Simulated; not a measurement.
The calculation used DFT PBE, scalar-relativistic, plane waves, PAW. Settings: cutoff 420 eV, Γ-centred meshes spaced at most about 0.3 Å⁻¹, and about 0.25 Å⁻¹ or finer for metals (2π included), Gaussian smearing. No spin polarisation.

Temperature and zero-point effects are left out.

Question: Order these relaxed structures of Mg5SnN2 by energy, lowest first, with the energy over the lowest of them.
A.

```cif
data_structure
_symmetry_space_group_name_H-M 'P4/mmm'
_symmetry_Int_Tables_number 123
_cell_length_a 4.2337
_cell_length_b 4.2337
_cell_length_c 8.3244
_cell_angle_alpha 90.000
_cell_angle_beta 90.000
_cell_angle_gamma 90.000
_cell_volume 149.21
loop_
_atom_site_label
_atom_site_type_symbol
_atom_site_symmetry_multiplicity
_atom_site_Wyckoff_symbol
_atom_site_fract_x
_atom_site_fract_y
_atom_site_fract_z
_atom_site_occupancy
Mg1 Mg 4 i 0.00000 0.50000 0.27227 1
Mg2 Mg 1 c 0.50000 0.50000 0.00000 1
Sn1 Sn 1 a 0.00000 0.00000 0.00000 1
N1 N 2 h 0.50000 0.50000 0.26408 1
```

B.

```cif
data_structure
_symmetry_space_group_name_H-M 'Pmm2'
_symmetry_Int_Tables_number 25
_cell_length_a 3.4997
_cell_length_b 4.1940
_cell_length_c 9.9047
_cell_angle_alpha 90.000
_cell_angle_beta 90.000
_cell_angle_gamma 90.000
_cell_volume 145.38
loop_
_atom_site_label
_atom_site_type_symbol
_atom_site_symmetry_multiplicity
_atom_site_Wyckoff_symbol
_atom_site_fract_x
_atom_site_fract_y
_atom_site_fract_z
_atom_site_occupancy
Mg1 Mg 1 a 0.00000 0.00000 0.32163 1
Mg2 Mg 1 b 0.00000 0.50000 0.78768 1
Mg3 Mg 1 d 0.50000 0.50000 0.46466 1
Mg4 Mg 1 c 0.50000 0.00000 0.64469 1
Mg5 Mg 1 c 0.50000 0.00000 0.98115 1
Sn1 Sn 1 b 0.00000 0.50000 0.10847 1
N1 N 1 d 0.50000 0.50000 0.67736 1
N2 N 1 c 0.50000 0.00000 0.43238 1
```

C.

```cif
data_structure
_symmetry_space_group_name_H-M 'I4/mcm'
_symmetry_Int_Tables_number 140
_cell_length_a 6.3497
_cell_length_b 6.3497
_cell_length_c 12.4350
_cell_angle_alpha 90.000
_cell_angle_beta 90.000
_cell_angle_gamma 90.000
_cell_volume 501.37
loop_
_atom_site_label
_atom_site_type_symbol
_atom_site_symmetry_multiplicity
_atom_site_Wyckoff_symbol
_atom_site_fract_x
_atom_site_fract_y
_atom_site_fract_z
_atom_site_occupancy
Mg1 Mg 16 l 0.34685 0.15315 0.38850 1
Mg2 Mg 4 c 0.00000 0.00000 0.00000 1
Sn1 Sn 4 a 0.00000 0.00000 0.25000 1
N1 N 8 h 0.66538 0.83462 0.00000 1
```

Answer: B (0 meV/atom), C (80 meV/atom), A (99 meV/atom). Forms: B Pmm2; C I4/mcm; A P4/mmm. Counting Mg or Sn atoms around N (for each partner element, those within 1.25 times its shortest distance or 1.15 times the sum of covalent radii, where it is the nearest in units of that sum or under 1.3): B has N 5; C has N 8; A has N 5. All come from invented guesses. The lowest form computed isn't among them: it has space group P3m1 (No. 156), 17.7 Å³/atom and lies 5 meV/atom below the best shown.

For metals, differences of a few meV/atom aren't resolved. Cells relaxed within their symmetry can be saddle points. Some types were kept out of the candidates beforehand, so the set may lack a known form.
